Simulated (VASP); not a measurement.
# PtSe2 in VASP: a series of runs

Runs on PtSe2. Level: PBE+D3(BJ). Tasks: single point.

Everything below comes from runs of VASP 6.6.1. Logs are shortened: lines on timing, memory, paths and dates and some standing lists are left out, and cuts for length are marked.

## Step 1: Starting point

The cell holds a slab with vacuum, 3 atoms: a = 3.583 Å, b = 3.583 Å, c = 32.000 Å, α = 90.00°, β = 90.00°, γ = 120.00°.

The cell was built by a generator and needn't be a form met in nature.

## Step 2: Single point, PBE+D3(BJ)

File INCAR:

```
ALGO = Fast ; DIPOL = 0.5 0.5 0.500
EDIFF = 1E-7 ; ENCUT = 520
GGA = PE ; IDIPOL = 3
ISIF = 2 ; ISMEAR = 0
IVDW = 12 ; LASPH = True
LCHARG = False ; LDIPOL = True
LREAL = False ; LWAVE = False
NBANDS = 18 ; NELM = 60
PREC = Accurate ; SIGMA = 0.02
```

File KPOINTS:

```
k-points
0
Gamma
  9 9 1
```

File POSCAR:

```
PtSe2
1.0
    3.5830000000      0.0000000000      0.0000000000
   -1.7915000000      3.1029690218      0.0000000000
    0.0000000000      0.0000000000     32.0000000000
Pt Se
1 2
Direct
    0.0000000000      0.0000000000      0.5000000000
    0.3333333333      0.6666666667      0.5405156250
    0.6666666667      0.3333333333      0.4594843750
```

Potentials or basis: VASP PAW PBE potentials, release 64 (Pt, Se).

The run is started by

```
$ cat potpaw_PBE.64/Pt/POTCAR potpaw_PBE.64/Se/POTCAR > POTCAR
$ mpirun -np 1 vasp_std > vasp.out
```

OUTCAR:

```text
EDIFF = 1E-7
   ENCUT = 520
   GGA = PE
   ISIF = 2
   ISMEAR = 0
   IVDW = 12
   LASPH = True
   LREAL = False
   NELM = 60
   PREC = Accurate
 IVDW          = 12

 ion  position               nearest neighbor table
   1  0.000  0.000  0.500-   2 2.44   3 2.44   3 2.44   2 2.44   3 2.44   2 2.44
   2  0.333  0.667  0.541-   1 2.44   1 2.44   1 2.44
   3  0.667  0.333  0.459-   1 2.44   1 2.44   1 2.44

  LATTYP: Found a hexagonal cell.
 ALAT       =     3.5830000000
 C/A-ratio  =     8.9310633547

  Lattice vectors:

 A1 = (   3.5830000000,   0.0000000000,   0.0000000000)
 A2 = (  -1.7915000000,   3.1029690218,   0.0000000000)
 A3 = (   0.0000000000,   0.0000000000,  32.0000000000)

Analysis of symmetry for initial positions (statically):
=====================================================================
 Subroutine PRICEL returns:
 Original cell was already a primitive cell.

 Routine SETGRP: Setting up the symmetry group for a
 hexagonal supercell.

 Subroutine GETGRP returns: Found 12 space group operations
 (whereof 12 operations were pure point group operations)
 out of a pool of 24 trial point group operations.

The static configuration has the point symmetry D_3d.

Analysis of symmetry for dynamics (positions and initial velocities):
=====================================================================
 Subroutine PRICEL returns:
 Original cell was already a primitive cell.

 Routine SETGRP: Setting up the symmetry group for a
 hexagonal supercell.

 Subroutine GETGRP returns: Found 12 space group operations
 (whereof 12 operations were pure point group operations)
 out of a pool of 24 trial point group operations.

The dynamic configuration has the point symmetry D_3d.

 Subroutine INISYM returns: Found 12 space group operations
 (whereof 12 operations are pure point group operations),
 and found     1 'primitive' translations

----------------------------------------------------------------------------------------

                                     Primitive cell

  volume of cell :     355.7740

  direct lattice vectors                    reciprocal lattice vectors
     3.583000000  0.000000000  0.000000000     0.279095730  0.161135995  0.000000000
    -1.791500000  3.102969022  0.000000000     0.000000000  0.322271989  0.000000000
     0.000000000  0.000000000 32.000000000     0.000000000  0.000000000  0.031250000

  length of vectors
     3.583000000  3.583000000 32.000000000     0.322271989  0.322271989  0.031250000

  position of ions in fractional coordinates (direct lattice)
     0.000000000  0.000000000  0.500000000
     0.333333333  0.666666667  0.540515625
     0.666666667  0.333333333  0.459484375

  ion indices of the primitive-cell ions
   primitive index   ion index
                 1           1
                 2           2
                 3           3

----------------------------------------------------------------------------------------

 KPOINTS: k-points

Automatic generation of k-mesh.
 Grid dimensions read from file:
 generate k-points for:    9    9    1

 Generating k-lattice:

  Cartesian coordinates                     Fractional coordinates (reciprocal lattice)
     0.031010637  0.017903999  0.000000000     0.111111111  0.000000000  0.000000000
     0.000000000  0.035807999  0.000000000     0.000000000  0.111111111  0.000000000
     0.000000000  0.000000000  0.031250000     0.000000000  0.000000000  1.000000000

  Length of vectors
     0.035807999  0.035807999  0.031250000

  Shift w.r.t. Gamma in fractional coordinates (k-lattice)
     0.000000000  0.000000000  0.000000000

 Subroutine IBZKPT returns following result:
 ===========================================

 Found     12 irreducible k-points:

 Following reciprocal coordinates:
            Coordinates               Weight
  0.000000  0.000000  0.000000      1.000000
  0.111111  0.000000  0.000000      6.000000
  0.222222  0.000000  0.000000      6.000000
  0.333333  0.000000  0.000000      6.000000
  0.444444  0.000000  0.000000      6.000000
  0.111111  0.111111  0.000000      6.000000
  0.222222  0.111111  0.000000     12.000000
  0.333333  0.111111  0.000000     12.000000
  0.444444  0.111111  0.000000      6.000000
  0.222222  0.222222  0.000000      6.000000
  0.333333  0.222222  0.000000     12.000000
  0.333333  0.333333  0.000000      2.000000
   k-points           NKPTS =     12   k-points in BZ     NKDIM =     12   number of bands    NBANDS=     18
   number of dos      NEDOS =    301   number of ions     NIONS =      3
   total plane-waves  NPLWV = 188160
   dimension x,y,z NGX =    28 NGY =   28 NGZ =  240
   dimension x,y,z NGXF=    56 NGYF=   56 NGZF=  480
   ions per type =               1   2
   NGX,Y,Z   is equivalent  to a cutoff of  12.99, 12.99, 12.47 a.u.
   NGXF,Y,Z  is equivalent  to a cutoff of  25.98, 25.98, 24.94 a.u.
 SYSTEM =  unknown system
   PREC   = accura    normal or accurate (medium, high low for compatibility)
   ISTART =      0    job   : 0-new  1-cont  2-samecut
   ICHARG =      2    charge: 1-file 2-atom 10-const
   ISPIN  =      1    spin polarized calculation?
   LNONCOLLINEAR =      F non collinear calculations
   LSORBIT =      F    spin-orbit coupling
   LASPH  =      T    aspherical Exc in radial PAW
   ENCUT  =  520.0 eV  38.22 Ry    6.18 a.u.   6.66  6.66 59.50*2*pi/ulx,y,z
   NELM   =     60;   NELMIN=  2; NELMDL= -5     # of ELM steps
   EDIFF  = 0.1E-06   stopping-criterion for ELM
   LREAL  =      F    real-space projection
   EDIFFG = 0.1E-05   stopping-criterion for IOM
   NSW    =      0    number of steps for IOM
   IBRION =     -1    ionic relax: 0-MD 1-quasi-New 2-CG
   NFREE  =      0    steps in history (QN), initial steepest desc. (CG)
   ISIF   =      2    stress and relaxation
   ISYM   =      2    0-nonsym 1-usesym 2-fastsym
   POTIM  = 0.5000    time-step for ionic-motion
   TEBEG  =    0.0;   TEEND  =   0.0 temperature during run
   PSTRESS=    0.0 pullay stress
   NELECT =      22.0000    total number of electrons
   NUPDOWN=      -1.0000    fix difference up-down
   EMIN   =  10.00;   EMAX   =-10.00  energy-range for DOS
   EFERMI =   0.00;   METHOD = LEGACY
   ISMEAR =     0;   SIGMA  =   0.02  broadening in eV -4-tet -1-fermi 0-gaus
   EFERMI_NEDOS =   21; number of points for ismear=-14 and -15
   IALGO  =     68    algorithm
   IMIX   =      4    mixing-type and parameters
     AMIX     =   0.40;   BMIX     =  1.00
     AMIX_MAG =   1.60;   BMIX_MAG =  1.00
  volume/ion in A,a.u.               =     118.59       800.29
  Fermi-wavevector in a.u.,A,eV,Ry     =   0.647378  1.223366  5.702171  0.419098
  Thomas-Fermi vector in A             =   1.715666
   LORBIT       =      0    0 simple, 1 ext, 2 COOP (PROOUT), +10 PAW based schemes
   GGA     = PE    functional components
   LHFCALC =     F    Hartree Fock is set to
   AEXX    =    0.0000 exact exchange contribution
   IVDW    =    12    specifies the selected vdW correction
   LEPSILON=     F    determine dielectric tensor
   LRPA    =     F    only Hartree local field effects (RPA)
 non-spin polarized calculation
 RMM-DIIS sequential band-by-band and
 Gauss-broadening in eV      SIGMA  =   0.02
  energy-cutoff  :      520.00
  volume of cell :      355.77
 maximum number of plane-waves:      9659
 NGX is ok and might be reduce to    28
   NGX = 13   NGY = 13   NGZ =119

 number of electron      22.0000001 magnetization

 dipolmoment           0.000000      0.000000     -0.000000 electrons x Angstroem

 Free energy of the ion-electron system (eV)
  ---------------------------------------------------
  ext. energy  EPLUGINS =         0.00000000
  ---------------------------------------------------
  free energy    TOTEN  =       -14.00466936 eV

  energy without entropy =      -14.00466936  energy(sigma->0) =      -14.00466936

 E-fermi :  -3.4646     XC(G=0):  -2.1714

 val. band max:       -3.6271001258   @ k =   0.1111   0.0000   0.0000
 cond. band min:      -2.1974735425   @ k =   0.2222   0.0000   0.0000
 fundamental gap:      1.4296265833
 Fermi energy:        -3.4646280932

 k-point     1 :       0.0000    0.0000    0.0000
  band No.  band energies     occupation
      1     -18.4245      2.00000
      2     -16.2907      2.00000
      3      -9.4514      2.00000
      4      -9.4000      2.00000
      5      -9.4000      2.00000
      6      -6.9993      2.00000
[... 10 lines left out ...]
     17       1.9605      0.00000
     18       2.2839      0.00000

 k-point     2 :       0.1111    0.0000    0.0000
  band No.  band energies     occupation
      1     -18.2668      2.00000
      2     -16.3021      2.00000
      3      -9.4382      2.00000
      4      -9.3092      2.00000
      5      -9.2961      2.00000
      6      -7.2098      2.00000
[... 10 lines left out ...]
     17       2.3873      0.00000
     18       2.6808      0.00000

 k-point     3 :       0.2222    0.0000    0.0000
  band No.  band energies     occupation
      1     -17.8280      2.00000
      2     -16.3346      2.00000
      3      -9.4650      2.00000
      4      -9.1005      2.00000
      5      -8.8840      2.00000
      6      -7.9515      2.00000
[... 10 lines left out ...]
     17       2.7270      0.00000
     18       2.9827      0.00000

 k-point     4 :       0.3333    0.0000    0.0000
  band No.  band energies     occupation
      1     -17.2341      2.00000
      2     -16.3735      2.00000
      3      -9.7150      2.00000
      4      -8.9510      2.00000
      5      -8.7955      2.00000
      6      -8.1294      2.00000
[... 10 lines left out ...]
     17       3.5498      0.00000
     18       3.7076      0.00000

 k-point     5 :       0.4444    0.0000    0.0000
  band No.  band energies     occupation
      1     -16.7764      2.00000
      2     -16.3782      2.00000
      3     -10.4174      2.00000
      4      -8.9292      2.00000
      5      -8.4046      2.00000
      6      -7.8749      2.00000
[... 10 lines left out ...]
     17       4.2686      0.00000
     18       5.0097      0.00000

 k-point     6 :       0.1111    0.1111    0.0000
  band No.  band energies     occupation
      1     -17.9677      2.00000
      2     -16.3243      2.00000
      3      -9.4424      2.00000
      4      -9.1803      2.00000
      5      -9.0185      2.00000
      6      -7.4692      2.00000
[... 10 lines left out ...]
     17       2.7878      0.00000
     18       3.1327      0.00000

 k-point     7 :       0.2222    0.1111    0.0000
  band No.  band energies     occupation
      1     -17.4431      2.00000
      2     -16.3622      2.00000
      3      -9.4137      2.00000
      4      -9.1191      2.00000
      5      -8.6613      2.00000
      6      -8.1322      2.00000
[... 10 lines left out ...]
     17       3.3057      0.00000
     18       3.5383      0.00000

 k-point     8 :       0.3333    0.1111    0.0000
  band No.  band energies     occupation
      1     -16.8881      2.00000
      2     -16.3900      2.00000
      3      -9.9883      2.00000
      4      -9.0818      2.00000
      5      -8.4968      2.00000
      6      -7.8869      2.00000
[... 10 lines left out ...]
     17       4.0861      0.00000
     18       4.4582      0.00000

 k-point     9 :       0.4444    0.1111    0.0000
  band No.  band energies     occupation
      1     -16.6511      2.00000
      2     -16.3771      2.00000
      3     -10.3933      2.00000
      4      -9.0488      2.00000
      5      -8.1998      2.00000
      6      -7.8213      2.00000
[... 10 lines left out ...]
     17       4.6996      0.00000
     18       4.9538      0.00000

 k-point    10 :       0.2222    0.2222    0.0000
  band No.  band energies     occupation
      1     -16.9339      2.00000
      2     -16.3951      2.00000
      3      -9.5457      2.00000
      4      -9.2389      2.00000
      5      -8.4906      2.00000
      6      -7.9070      2.00000
[... 10 lines left out ...]
     17       4.2684      0.00000
     18       4.3737      0.00000

 k-point    11 :       0.3333    0.2222    0.0000
  band No.  band energies     occupation
      1     -16.5531      2.00000
      2     -16.4040      2.00000
      3      -9.9265      2.00000
      4      -9.2023      2.00000
      5      -8.5691      2.00000
      6      -7.6577      2.00000
[... 10 lines left out ...]
     17       5.0241      0.00000
     18       5.4841      0.00000

 k-point    12 :       0.3333    0.3333    0.0000
  band No.  band energies     occupation
      1     -16.4105      2.00000
      2     -16.4105      2.00000
      3      -9.5126      2.00000
      4      -9.2551      2.00000
      5      -9.2551      2.00000
      6      -7.5164      2.00000
[... 10 lines left out ...]
     17       5.2127      0.00000
     18       6.0815      0.00000

------------------------ aborting loop because EDIFF is reached ----------------------------------------

 vacuum level on the upper side and lower side of the slab       (xc-potential included)        -0.007        -0.007

 Edisp (eV)   -0.96522

 E8    (eV) :    -0.4430

  FORCE on cell =-STRESS in cart. coord.  units (eV):
  Direction    XX          YY          ZZ          XY          YZ          ZX
  --------------------------------------------------------------------------------------
  -------------------------------------------------------------------------------------
  Total       5.42183     5.42183     3.56841    -0.00000     0.00000    -0.00000
  in kB      24.41644    24.41644    16.06984    -0.00000     0.00000    -0.00000
  external pressure =       21.63 kB  Pullay stress =        0.00 kB

 VOLUME and BASIS-vectors are now :
 -----------------------------------------------------------------------------
  energy-cutoff  :      520.00
  volume of cell :      355.77
      direct lattice vectors                 reciprocal lattice vectors
     3.583000000  0.000000000  0.000000000     0.279095730  0.161135995  0.000000000
    -1.791500000  3.102969022  0.000000000     0.000000000  0.322271989  0.000000000
     0.000000000  0.000000000 32.000000000     0.000000000  0.000000000  0.031250000

 POSITION                                       TOTAL-FORCE (eV/Angst)
 -----------------------------------------------------------------------------------
      0.00000      0.00000     16.00000        -0.000000      0.000000      0.000000
     -0.00000      2.06865     17.29650        -0.000000     -0.000000      1.381780
      1.79150      1.03432     14.70350         0.000000      0.000000     -1.381780
 -----------------------------------------------------------------------------------
    total drift:                               -0.000000     -0.000000      0.000000

  FREE ENERGIE OF THE ION-ELECTRON SYSTEM (eV)
  ---------------------------------------------------
  free  energy   TOTEN  =       -14.9698899263 eV

  energy  without entropy=      -14.9698899263  energy(sigma->0) =      -14.96988993

 vacuum level on the upper side and lower side of the slab         1.902         1.902
```

Wall time 1.9 min (1 thread of Intel Xeon Platinum 8559C (Emerald Rapids), shared host); peak memory 0.48 GiB.

What came out:

```yaml
Free_energy: -14.9699 eV
Largest_force: 1.382 eV/Å
Band_gap_on_the_k_mesh: 1.43 eV, indirect (least direct gap 1.68 eV)
Dispersion_energy_per_atom: -0.322 eV
```

Forces on the atoms (eV/Å):
```
Pt   0.000  0.000  0.000
Se   0.000  0.000  1.382
Se   0.000  0.000 -1.382
```

Caveat: spin-orbit coupling is left out, which moves the levels of the heavy elements. PBE gaps usually lie below the measured ones, often by a third to a half.

## Step 3: Single point, PBE+D3(BJ)

This run uses another cell than the first one, of 126.87 Å³/atom, 1.070 times its volume.

File INCAR:

```
SYSTEM = PtSe2
PREC = Accurate
ENCUT = 520
EDIFF = 1E-6
ISMEAR = 0
SIGMA = 0.02
LREAL = .False.
LASPH = .True.
NELM = 60
ALGO = Normal
ISIF = 2
LWAVE = .False.
LCHARG = .False.
LDIPOL = .True.
IDIPOL = 3
DIPOL = 0.5 0.5 0.500
GGA = PE
IVDW = 12
NBANDS = 18
```

File KPOINTS:

```
regular mesh
0
Gamma
  9 9 1
  0 0 0
```

File POSCAR:

```
PtSe2
1.0
    3.7060000000      0.0000000000      0.0000000000
   -1.8530000000      3.2094901464      0.0000000000
    0.0000000000      0.0000000000     32.0000000000
Pt Se
1 2
Direct
    0.0000000000      0.0000000000      0.5000000000
    0.3333333333      0.6666666667      0.5432031250
    0.6666666667      0.3333333333      0.4567968750
```

Potentials or basis: VASP PAW PBE potentials, release 64 (Pt, Se).

The run is started by

```
$ cat potpaw_PBE.64/Pt/POTCAR potpaw_PBE.64/Se/POTCAR > POTCAR
$ mpirun -np 1 vasp_std > vasp.out
```

It took 82 s on 1 thread of Intel Xeon Platinum 8559C (Emerald Rapids), shared host; peak memory 0.48 GiB.

Results (log left out):

```
Free energy                : -15.1457 eV
Largest force              : 0.640 eV/Å
Band gap on the k mesh     : 1.22 eV, indirect (least direct gap 1.42 eV)
Dispersion energy per atom : -0.296 eV
```

Forces in eV/Å, atoms in the order of the input:
```
Pt   0.000  0.000  0.000
Se   0.000  0.000 -0.640
Se   0.000  0.000  0.640
```

Levels at points of the mesh, in eV from the valence-band top:
```
           k point  band 9  band 10  band 11  band 12  band 13  band 14
(0.00, 0.00, 0.00)   -0.83     0.00     0.00     2.73     2.73     4.33
```

Caveat: spin-orbit coupling is left out, which moves the levels of the heavy elements.
